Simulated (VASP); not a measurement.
A run of VASP 6.6.1 is set up as follows.

File INCAR:

```
SYSTEM = B16As15
PREC = Accurate
ENCUT = 520
EDIFF = 1E-6
ISMEAR = -1
SIGMA = 0.01
LREAL = Auto
LASPH = .True.
NELM = 100
ALGO = Fast
ISIF = 2
LWAVE = .False.
LCHARG = .False.
GGA = PE
IBRION = 2
NSW = 100
EDIFFG = -0.03
```

Contents of KPOINTS:

```
Automatic mesh
0
Gamma
  1 1 1
  0.25 0.25 0.25
```

POSCAR

```
B16As15
1.0
   -4.8093418000      4.8093418000     -4.8093418000
    4.8093418000      4.8093418000      4.8093418000
    4.8093418000     -4.8093418000     -4.8093418000
B As
16 15
Direct
    0.0000000000      0.0000000000      0.7500000000
    0.0000000000      0.2500000000      0.5000000000
    0.0000000000      0.5000000000      0.2500000000
    0.0000000000      0.7500000000      0.0000000000
    0.2500000000      0.0000000000      0.5000000000
    0.2500000000      0.2500000000      0.2500000000
    0.2500000000      0.5000000000      0.0000000000
    0.2500000000      0.7500000000      0.7500000000
    0.5000000000      0.0000000000      0.2500000000
    0.5000000000      0.2500000000      0.0000000000
    0.5000000000      0.5000000000      0.7500000000
    0.5000000000      0.7500000000      0.5000000000
    0.7500000000      0.0000000000      0.0000000000
    0.7500000000      0.2500000000      0.7500000000
    0.7500000000      0.5000000000      0.5000000000
    0.7500000000      0.7500000000      0.2500000000
    0.0000000000      0.0000000000      0.0000000000
    0.0000000000      0.2500000000      0.7500000000
    0.0000000000      0.5000000000      0.5000000000
    0.0000000000      0.7500000000      0.2500000000
    0.2500000000      0.0000000000      0.7500000000
    0.2500000000      0.2500000000      0.5000000000
    0.2500000000      0.5000000000      0.2500000000
    0.2500000000      0.7500000000      0.0000000000
    0.5000000000      0.0000000000      0.5000000000
    0.5000000000      0.2500000000      0.2500000000
    0.5000000000      0.5000000000      0.0000000000
    0.5000000000      0.7500000000      0.7500000000
    0.7500000000      0.0000000000      0.2500000000
    0.7500000000      0.2500000000      0.0000000000
    0.7500000000      0.7500000000      0.5000000000
```

Potentials or basis: VASP PAW PBE potentials, release 64 (B, As).

The run is started by

```bash
$ cat potpaw_PBE.64/B/POTCAR potpaw_PBE.64/As/POTCAR > POTCAR
$ mpirun -np 1 vasp_std > vasp.out
```

Task: What does it give for the energy gained by relaxing?

Result: 9.8 meV/atom.

Task: Estimate the band gap on the k mesh.

Result: None (metal or under the smearing width).

Step by step:
```csv
step,energy change (eV),largest force (eV/Å),pressure (GPa)
1,0.0000,0.8130,-0.99
2,-0.2009,0.4348,-0.78
3,-0.2051,0.3690,-0.72
4,-0.2446,0.2512,-0.54
5,-0.2569,0.2155,-0.38
6,-0.2869,0.1076,-0.24
7,-0.2988,0.0870,-0.05
8,-0.3041,0.0310,0.03
9,-0.3044,0.0307,0.05
10,-0.3051,0.0139,0.07
```

Cost: the PBE relaxation behind this (31 atoms in its input) took 10 min of wall time on one MPI rank of Intel Xeon Platinum 8488C (Sapphire Rapids). The host was shared with other jobs, which can slow a run.
